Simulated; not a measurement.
Elements on the sites of an ideal hcp lattice, at a guessed lattice constant:

```yaml
crystal:
  lattice:
    - [3.02025, -5.23123, 0.00000]
    - [3.02025, 5.23123, 0.00000]
    - [0.00000, 0.00000, 9.66480]
  atoms:
    - { symbol: Al, position: [0.33333, 0.16667, 0.12500] }
    - { symbol: Al, position: [0.33333, 0.16667, 0.62500] }
    - { symbol: Al, position: [0.83333, 0.16667, 0.12500] }
    - { symbol: Al, position: [0.83333, 0.16667, 0.62500] }
    - { symbol: Al, position: [0.83333, 0.66667, 0.62500] }
    - { symbol: Al, position: [0.16667, 0.33333, 0.37500] }
    - { symbol: Al, position: [0.66667, 0.83333, 0.37500] }
    - { symbol: Al, position: [0.66667, 0.83333, 0.87500] }
    - { symbol: Al, position: [0.16667, 0.83333, 0.37500] }
    - { symbol: Al, position: [0.16667, 0.83333, 0.87500] }
    - { symbol: Zr, position: [0.33333, 0.66667, 0.12500] }
    - { symbol: Zr, position: [0.33333, 0.66667, 0.62500] }
    - { symbol: Zr, position: [0.83333, 0.66667, 0.12500] }
    - { symbol: Zr, position: [0.66667, 0.33333, 0.37500] }
    - { symbol: Zr, position: [0.66667, 0.33333, 0.87500] }
    - { symbol: Zr, position: [0.16667, 0.33333, 0.87500] }
```

Cell and atoms were relaxed without symmetry on coarser meshes and computed once more. The calculation used DFT PBE, scalar-relativistic, plane waves, PAW.

Cutoff 420 eV; k points 8×6×4 on the computed 16-atom cell (Γ-centred); Gaussian smearing, width 0.10 eV; no spin polarisation.

The relaxation ran on 3×3×2 (shifted) and then 4×4×2 k points with a smearing of 0.1 eV, from sites shaken by 0.02 Å.

**Question.** What does the relaxation give?

**Answer.** A volume of 18.55 Å³/atom and no gap on the mesh. It lies 0.41 eV/atom below the elements' standard states (static lattices, no corrections for gases). The atoms leave their sites by 0.19 Å (root mean square) and 0.34 Å at most, and the cell stretches by up to 0.5 % at fixed volume.

```
Al Zr
1.0
     3.00660   -5.20775   -0.00004
     2.96915    5.18613   -0.00060
    -0.00102   -0.00051    9.55881
Al Zr
10 6
Direct
  0.34830 0.16941 0.12861
  0.30205 0.15392 0.62298
  0.82393 0.16940 0.12860
  0.85471 0.15391 0.62298
  0.85214 0.70146 0.61806
  0.15222 0.30159 0.38087
  0.70232 0.84913 0.37595
  0.65607 0.83364 0.87031
  0.14965 0.84914 0.37595
  0.18043 0.83365 0.87032
  0.33312 0.66345 0.16044
  0.33639 0.66995 0.60803
  0.83887 0.67493 0.10937
  0.66797 0.33309 0.39090
  0.67124 0.33960 0.83849
  0.16550 0.32812 0.88955
```

Cost: 2 runs of about 5 core-minutes in all (earlier runs that led there not counted), on Arm Neoverse V2 (shared hosts).